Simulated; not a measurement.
Two free-standing sheets computed with an electronic-structure code: P (buckled honeycomb monolayer, relaxed with r2SCAN, a = 3.273 Å); SiS2 (1T monolayer, relaxed with r2SCAN, a = 3.288 Å). These are one-electron levels of isolated sheets against the vacuum level; interface dipoles and quasiparticle corrections are left out. No spin polarisation and no zero-point or thermal terms; whether a cell exists isn't addressed.

| level | P valence top (eV) | P conduction bottom (eV) | SiS2 valence top (eV) | SiS2 conduction bottom (eV) |
| --- | --- | --- | --- | --- |
| PBE | -6.16 | -4.30 | -6.49 | -5.06 |
| r2SCAN | -6.39 | -4.25 | -6.78 | -4.99 |
| HSE06 | -6.71 | -4.04 | -7.09 | -4.80 |
| PBE0 | -7.08 | -3.70 | -7.45 | -4.45 |

Work out the band offsets of the pair with HSE06.
Valence offset: -6.71 − (-7.09) = 0.38 eV, with P on top. Conduction offset: |-4.04 − (-4.80)| = 0.76 eV, with SiS2 lower.

Which type of alignment is that, and where do carriers collect?
Type II: holes collect in P and electrons in SiS2, across an interlayer gap of -4.80 − (-6.71) = 1.91 eV. All levels in the table give this type.

What is the lattice mismatch?
(3.288 − 3.273)/3.273 = +0.5 %, small enough for a commensurate stack with little strain.

Do the edges of SiS2 straddle the water redox levels at pH 0, −4.44 and −5.67 eV?
The conduction bottom, -4.80 eV, lies 0.36 eV below H⁺/H₂, and the valence top, -7.09 eV, 1.42 eV below O₂/H₂O: no.

Where an edge lies off the special points, it is a point of the mesh or the k point where a search put PBE's edge or least direct gap, reused for the other functionals, whose own edges may lie a little apart; PBE's own value is read along its path and can be a few hundredths of an eV high.

The meshes of the hybrids are coarse, so their gaps aren't converged to the digits shown.

For some runs the program warns that the potential is rough where the density is thin, which bears on empty states near the vacuum.

Time and hardware: 12 timed runs behind this (inputs of 2 to 3 atoms) took 1.8 to 16 s of wall time each (median 6.7 s), on 2 threads of AMD EPYC 7R13 (Zen 3), plus one NVIDIA H100 GPU for 8 of the runs. For example: PBE band structure (2 runs), 1.8 to 3 s each on 2 threads; r2SCAN single point (2 runs), 4.2 to 7 s each on 2 threads; r2SCAN relaxation (2 runs), 6.3 to 9.3 s each on one NVIDIA H100 GPU, with 2 threads; PBE0 single point (2 runs), 10 to 15 s each on one NVIDIA H100 GPU, with 2 threads. Each time covers all that its run computed. The hosts were shared, so the times are rough. The program was a development build.
